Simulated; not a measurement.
**Structure optimisation: cobalt, fcc**

Method: DFT, PBE, plane waves (420 eV) with PAW, scalar-relativistic.

k-point mesh 12×12×9, Fermi-Dirac smearing 0.05 eV, starting moments 1.70, -1.70 μB. Cell and atoms relax.

Starting structure:

```
Co
1.0
     2.50189    0.00000    0.00000
     0.00000    2.50189    0.00000
     0.00000    0.00000    3.53820
Co
2
Direct
  0.00000 0.00000 0.00000
  0.50000 0.50000 0.50000
```

The pressure at the start is -15.5 GPa. By how much does the volume change?

From 11.07 to 10.31 Å³ per atom, -6.9 %. The final cell has a = 3.454 Å.

How much energy does the relaxation gain?

39.9 meV per atom.

Path of the relaxation (the plane waves are chosen anew near the end, which can shift the energy a little):

```
step  E − E(final) (meV/atom)  V (Å³/atom)  P (GPa)  max force (eV/Å)
   0                    39.90       11.074   -15.50             0.000
   1                     6.85       10.619    -7.11             0.000
   2                    -0.51       10.261     1.11             0.000
   3                    -0.61       10.308    -0.06             0.000
   4                    -0.62       10.306     0.00             0.000
   5                     0.00       10.306    -0.03             0.000
```

Which magnetic state does it end in?

non-magnetic.

Time and hardware: the PBE relaxation behind this (2 atoms in its input) took 69 s on one thread of Intel Xeon Platinum 8259CL (Skylake/Cascade Lake). Launch command: `dft run input.yaml --threads 1 --pin off --max-ram 3584MiB --backend cpu --events-out ev --progress --plain --runs-dir out`. The host was shared, and the program was a development build.
